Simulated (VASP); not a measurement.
# SrTiO3 (Pm-3m) in VASP: relaxation of cell and atoms with PBE+D3(BJ)

Aim: the relaxation of cell and atoms of SrTiO3 with PBE+D3(BJ).

All numbers are computed with VASP 6.6.1; they aren't measurements. Logs are shortened: lines on timing, memory, paths and dates and some standing lists are left out, and cuts for length are marked.

### 1 The crystal as given

Symmetry: Pm-3m, No. 221, cubic system. Conventional cell: a = 3.900 Å, b = 3.900 Å, c = 3.900 Å, α = 90.00°, β = 90.00°, γ = 90.00°. Around Sr (site symmetry m-3m) lie 12 O at 2.76 Å. Ti (site symmetry m-3m) is surrounded by 6 O at 1.95 Å. Around O (site symmetry 4/mmm) lie 2 Ti at 1.95 Å.

The cell was built by a generator and needn't be a form met in nature.

### 2 Relaxation of cell and atoms, PBE+D3(BJ)

INCAR reads:

```
PREC = Accurate ; ENCUT = 600
EDIFF = 1E-6 ; ISMEAR = 0
SIGMA = 0.02 ; LREAL = False
LASPH = True ; NELM = 120
ALGO = Fast ; ISIF = 3
LWAVE = False ; LCHARG = False
GGA = PE ; IVDW = 12
IBRION = 2 ; NSW = 40
EDIFFG = -0.005 ; KPAR = 2
```

KPOINTS reads:

```
regular mesh
0
Gamma
  8 8 8
```

POSCAR reads:

```
SrTiO3
1.0
    3.9000000000      0.0000000000      0.0000000000
    0.0000000000      3.9000000000      0.0000000000
    0.0000000000      0.0000000000      3.9000000000
Sr Ti O
1 1 3
Direct
    0.0000000000      0.0000000000      0.0000000000
    0.5000000000      0.5000000000      0.5000000000
    0.5000000000      0.5000000000      0.0000000000
    0.0000000000      0.5000000000      0.5000000000
    0.5000000000      0.0000000000      0.5000000000
```

Potentials or basis: VASP PAW PBE potentials, release 64 (Sr_sv, Ti_sv, O).

Launch:

```
> cat potpaw_PBE.64/Sr_sv/POTCAR potpaw_PBE.64/Ti_sv/POTCAR potpaw_PBE.64/O/POTCAR > POTCAR
> mpirun -np 2 vasp_std > vasp.out
```

OUTCAR:

```text
PREC = Accurate
   ENCUT = 600
   EDIFF = 1E-6
   ISMEAR = 0
   LREAL = False
   LASPH = True
   NELM = 120
   ISIF = 3
   GGA = PE
   IVDW = 12
   IBRION = 2
   NSW = 40
   EDIFFG = -0.005
 IVDW          = 12

 ion  position               nearest neighbor table
   1  0.000  0.000  0.000-   3 2.76   4 2.76   5 2.76   4 2.76   5 2.76   3 2.76   4 2.76   4 2.76
                             3 2.76   5 2.76   5 2.76   3 2.76   2 3.38   2 3.38   2 3.38   2 3.38
   2  0.500  0.500  0.500-   3 1.95   4 1.95   5 1.95   3 1.95   5 1.95   4 1.95   1 3.38   1 3.38
                             1 3.38   1 3.38   1 3.38   1 3.38   1 3.38   1 3.38
   3  0.500  0.500  0.000-   2 1.95   2 1.95   1 2.76   1 2.76   1 2.76   1 2.76
   4  0.000  0.500  0.500-   2 1.95   2 1.95   1 2.76   1 2.76   1 2.76   1 2.76
   5  0.500  0.000  0.500-   2 1.95   2 1.95   1 2.76   1 2.76   1 2.76   1 2.76

  LATTYP: Found a simple cubic cell.
 ALAT       =     3.9000000000

  Lattice vectors:

 A1 = (   3.9000000000,   0.0000000000,   0.0000000000)
 A2 = (   0.0000000000,   3.9000000000,   0.0000000000)
 A3 = (   0.0000000000,   0.0000000000,   3.9000000000)

Analysis of symmetry for initial positions (statically):
=====================================================================
 Subroutine PRICEL returns:
 Original cell was already a primitive cell.

 Routine SETGRP: Setting up the symmetry group for a
 simple cubic supercell.

 Subroutine GETGRP returns: Found 48 space group operations
 (whereof 48 operations were pure point group operations)
 out of a pool of 48 trial point group operations.

The static configuration has the point symmetry O_h .

Analysis of symmetry for dynamics (positions and initial velocities):
=====================================================================
 Subroutine PRICEL returns:
 Original cell was already a primitive cell.

 Routine SETGRP: Setting up the symmetry group for a
 simple cubic supercell.

 Subroutine GETGRP returns: Found 48 space group operations
 (whereof 48 operations were pure point group operations)
 out of a pool of 48 trial point group operations.

The dynamic configuration has the point symmetry O_h .

 Subroutine INISYM returns: Found 48 space group operations
 (whereof 48 operations are pure point group operations),
 and found     1 'primitive' translations

----------------------------------------------------------------------------------------

                                     Primitive cell
[... 95 lines left out ...]
   ENCUT  =  600.0 eV  44.10 Ry    6.64 a.u.   7.79  7.79  7.79*2*pi/ulx,y,z
   NELM   =    120;   NELMIN=  2; NELMDL= -5     # of ELM steps
   EDIFF  = 0.1E-05   stopping-criterion for ELM
   LREAL  =      F    real-space projection
   EDIFFG = -.5E-02   stopping-criterion for IOM
   NSW    =     40    number of steps for IOM
   IBRION =      2    ionic relax: 0-MD 1-quasi-New 2-CG
   NFREE  =      1    steps in history (QN), initial steepest desc. (CG)
   ISIF   =      3    stress and relaxation
   ISYM   =      2    0-nonsym 1-usesym 2-fastsym
   POTIM  = 0.5000    time-step for ionic-motion
   TEBEG  =    0.0;   TEEND  =   0.0 temperature during run
   PSTRESS=    0.0 pullay stress
   NELECT =      40.0000    total number of electrons
   NUPDOWN=      -1.0000    fix difference up-down
   EMIN   =  10.00;   EMAX   =-10.00  energy-range for DOS
   EFERMI =   0.00;   METHOD = LEGACY
   ISMEAR =     0;   SIGMA  =   0.02  broadening in eV -4-tet -1-fermi 0-gaus
   EFERMI_NEDOS =   21; number of points for ismear=-14 and -15
   IALGO  =     68    algorithm
   IMIX   =      4    mixing-type and parameters
     AMIX     =   0.40;   BMIX     =  1.00
     AMIX_MAG =   1.60;   BMIX_MAG =  1.00
  volume/ion in A,a.u.               =      11.86        80.06
  Fermi-wavevector in a.u.,A,eV,Ry     =   1.435589  2.712870 28.040474  2.060917
  Thomas-Fermi vector in A             =   2.554871
   LORBIT       =      0    0 simple, 1 ext, 2 COOP (PROOUT), +10 PAW based schemes
   GGA     = PE    functional components
   LHFCALC =     F    Hartree Fock is set to
   AEXX    =    0.0000 exact exchange contribution
   IVDW    =    12    specifies the selected vdW correction
   LEPSILON=     F    determine dielectric tensor
   LRPA    =     F    only Hartree local field effects (RPA)
 conjugate gradient relaxation of ions
 non-spin polarized calculation
 RMM-DIIS sequential band-by-band and
 Gauss-broadening in eV      SIGMA  =   0.02
  energy-cutoff  :      600.00
  volume of cell :       59.32
 maximum number of plane-waves:      2000
 NGX is ok and might be reduce to    32
   NGX = 15   NGY = 15   NGZ = 15

--------------------------------------- Ionic step        1  -------------------------------------------

 number of electron      39.9999980 magnetization

 Free energy of the ion-electron system (eV)
  ---------------------------------------------------
  ext. energy  EPLUGINS =         0.00000000
  ---------------------------------------------------
  free energy    TOTEN  =       -40.07497318 eV

  energy without entropy =      -40.07497318  energy(sigma->0) =      -40.07497318

------------------------ aborting loop EDIFF was not reached (unconverged)  ----------------------------

 Edisp (eV)   -1.33272

 E8    (eV) :    -0.5838

  FORCE on cell =-STRESS in cart. coord.  units (eV):
  Direction    XX          YY          ZZ          XY          YZ          ZX
  --------------------------------------------------------------------------------------
  -------------------------------------------------------------------------------------
  Total       0.62273     0.62273     0.62273     0.00000     0.00000    -0.00000
  in kB      16.81958    16.81958    16.81958     0.00000     0.00000    -0.00000
  external pressure =       16.82 kB  Pullay stress =        0.00 kB
[... 112 lines left out ...]
--------------------------------------- Ionic step        4  -------------------------------------------

 number of electron      39.9999977 magnetization

 Free energy of the ion-electron system (eV)
  ---------------------------------------------------
  ext. energy  EPLUGINS =         0.00000000
  ---------------------------------------------------
  free energy    TOTEN  =       -40.09243484 eV

  energy without entropy =      -40.09243484  energy(sigma->0) =      -40.09243484

 E-fermi :   4.2230     XC(G=0): -11.2383

 val. band max:        4.1136001981   @ k =   0.5000   0.5000   0.5000
 cond. band min:       5.9590644715   @ k =   0.0000   0.0000   0.0000
 fundamental gap:      1.8454642734
 Fermi energy:         4.2230269709

 k-point     1 :       0.0000    0.0000    0.0000
  band No.  band energies     occupation
      1     -52.3757      2.00000
      2     -28.6940      2.00000
      3     -28.6183      2.00000
      4     -28.6183      2.00000
      5     -28.6183      2.00000
      6     -13.2925      2.00000
[... 637 lines left out ...]
     23       8.2284      0.00000
     24       9.8145      0.00000

 [... further k-points ...]

------------------------ aborting loop because EDIFF is reached ----------------------------------------

 Edisp (eV)   -1.31918

 E8    (eV) :    -0.5779
[... 28 lines left out ...]
  FREE ENERGIE OF THE ION-ELECTRON SYSTEM (eV)
  ---------------------------------------------------
  free  energy   TOTEN  =       -41.4116121515 eV

  energy  without entropy=      -41.4116121515  energy(sigma->0) =      -41.41161215

 reached required accuracy - stopping structural energy minimisation
```

OSZICAR:

```text
N       E                     dE             d eps       ncg     rms          rms(c)
DAV:   1     0.481939126586E+03    0.48194E+03   -0.23967E+04  1680   0.206E+03
DAV:   2    -0.107700194405E+01   -0.48302E+03   -0.47497E+03  2056   0.527E+02
DAV:   3    -0.480665077107E+02   -0.46990E+02   -0.45755E+02  2384   0.156E+02
[... 171 lines left out ...]
RMM:   4    -0.400924286805E+02    0.73779E-06   -0.62911E-05  2174   0.613E-02    0.117E-02
RMM:   5    -0.400924303754E+02   -0.16949E-05   -0.25657E-05  2081   0.321E-02    0.644E-03
RMM:   6    -0.400924325781E+02   -0.22027E-05   -0.98816E-06  1715   0.184E-02    0.658E-03
RMM:   7    -0.400924343097E+02   -0.17316E-05   -0.45470E-06  1346   0.128E-02    0.300E-03
RMM:   8    -0.400924348411E+02   -0.53132E-06   -0.27025E-06  1255   0.108E-02
   4 F= -.41411612E+02 E0= -.41411612E+02  d E =-.391963E-02
```

CONTCAR:

```text
SrTiO3
   1.00000000000000
     3.9129857595044881    0.0000000000000000   -0.0000000000000000
     0.0000000000000000    3.9129857595044881   -0.0000000000000000
    -0.0000000000000000    0.0000000000000000    3.9129857595044881
  Sr              Ti              O
     1     1     3
Direct
     0.0000000000000000    0.0000000000000000    0.0000000000000000
     0.5000000000000000    0.5000000000000000    0.5000000000000000
     0.5000000000000000    0.5000000000000000    0.0000000000000000
     0.0000000000000000    0.5000000000000000    0.5000000000000000
     0.5000000000000000    0.0000000000000000    0.5000000000000000

  0.00000000E+00  0.00000000E+00  0.00000000E+00
  0.00000000E+00  0.00000000E+00  0.00000000E+00
  0.00000000E+00  0.00000000E+00  0.00000000E+00
  0.00000000E+00  0.00000000E+00  0.00000000E+00
  0.00000000E+00  0.00000000E+00  0.00000000E+00
```

Wall time 2.2 min (2 MPI ranks of Intel Xeon 6975P-C (Granite Rapids), shared host); peak memory 0.23 GiB.

Results:

```
Free energy                            : -41.4116 eV
Relaxed volume                         : 11.98 Å³/atom
Relaxed cell                           : a = 3.913 Å, b = 3.913 Å, c = 3.913 Å, α = 90.00°, β = 90.00°, γ = 90.00°
Space group after relaxing (to 0.05 Å) : Pm-3m (No. 221)
Energy gained by relaxing              : 0.8 meV/atom
Ionic steps                            : 4
Pressure after relaxing                : 0.0 GPa
Band gap on the k mesh                 : 1.85 eV, indirect (least direct gap 2.21 eV)
Dispersion energy per atom             : -0.264 eV
```

Step by step:
| step | energy change (eV) | largest force (eV/Å) | pressure (GPa) | volume (Å³) |
| --- | --- | --- | --- | --- |
| 1 | 0.0000 | 0.0000 | 1.68 | 59.32 |
| 2 | -0.0019 | 0.0000 | -1.34 | 60.39 |
| 3 | -0.0039 | 0.0000 | -0.17 | 59.97 |
| 4 | -0.0039 | 0.0000 | 0.03 | 59.91 |

Final structure:
```xyz
5
Lattice="3.9130 0.0000 0.0000 0.0000 3.9130 0.0000 0.0000 0.0000 3.9130" Properties=species:S:1:pos:R:3 pbc="T T T"
Sr    0.0000    0.0000    0.0000
Ti    1.9565    1.9565    1.9565
O     1.9565    1.9565    0.0000
O     0.0000    1.9565    1.9565
O     1.9565    0.0000    1.9565
```
